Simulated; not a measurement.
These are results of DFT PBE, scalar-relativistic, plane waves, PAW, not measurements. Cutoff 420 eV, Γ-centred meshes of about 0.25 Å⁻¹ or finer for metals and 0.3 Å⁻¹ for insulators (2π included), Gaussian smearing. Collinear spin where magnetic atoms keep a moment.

All energies are static (0 K, no zero-point motion).

Two relaxed structures of Ga₂FeN₂:

A. (ferromagnetic moments up to 3.3 μB)

Space group P-3m1 (No. 164). a = 3.033 Å, b = 3.033 Å, c = 7.283 Å, α = 90.00°, β = 90.00°, γ = 120.00°
```
atom  site  symmetry       x       y       z
  Ga    2d       3m. 0.3333  0.6667  0.6666
  Fe    1a      -3m. 0.0000  0.0000  0.0000
   N    2d       3m. 0.6667  0.3333  0.8148
```

B. (no moments)

Space group P4/mmm (No. 123). a = 4.681 Å, b = 4.681 Å, c = 4.781 Å, α = 90.00°, β = 90.00°, γ = 90.00°
| atom | site | symmetry | x | y | z |
| --- | --- | --- | --- | --- | --- |
| Ga | 2e | mmm. | 0.0000 | 0.5000 | 0.5000 |
| Fe | 1b | 4/mmm | 0.0000 | 0.0000 | 0.5000 |
| N | 2g | 4mm | 0.0000 | 0.0000 | 0.8797 |

**Question.** Which would you expect to be lower, and how large is the difference?

**Answer.** B is lower, by 196 meV/atom. A has space group P-3m1 (No. 164), 11.6 Å³/atom and no gap on its mesh; B has space group P4/mmm (No. 123), 20.9 Å³/atom and no gap. Counting N atoms around Fe and Ga (those within 1.25 times the shortest such distance or 1.15 times the sum of covalent radii, 1.27 where that leaves under three; the shortest distance is added where it exceeds 1.18 times the sum of covalent radii), A has Ga 3, Fe 6 and B has Ga 4 from 3.0 Å, Fe 2. B holds N–N pairs (shortest 1.15 Å); in A the shortest N–N distance is 3.03 Å. Their magnetic states differ too. The lower one is the more open, so pressure narrows the difference. Both come from trial cells of a structure search.

The magnetic state reached may not be the lowest. Trial moments fell under 0.15 μB along the way in P4/mmm; another start might hold them. With atoms moved at random, B came back. A had no clear such test and can be a saddle point. Some types were kept out of the candidates beforehand, so the set may lack a known form.

Wall-clock times, where recorded: PBE cell relaxation (3 runs, 5 atoms), 1.8 to 5.7 min each on one thread; PBE phonon run, 22 min on 3 threads. They ran on Intel Xeon at 2.5 GHz (Skylake/Cascade Lake). Launch command of the longest: `dft run input.yaml --threads 3 --pin off --max-ram 7680MiB --backend cpu --events-out ev --progress --plain --runs-dir out`. Each time covers all that its run computed. The hosts were shared, so the times are rough. The program was a development build.
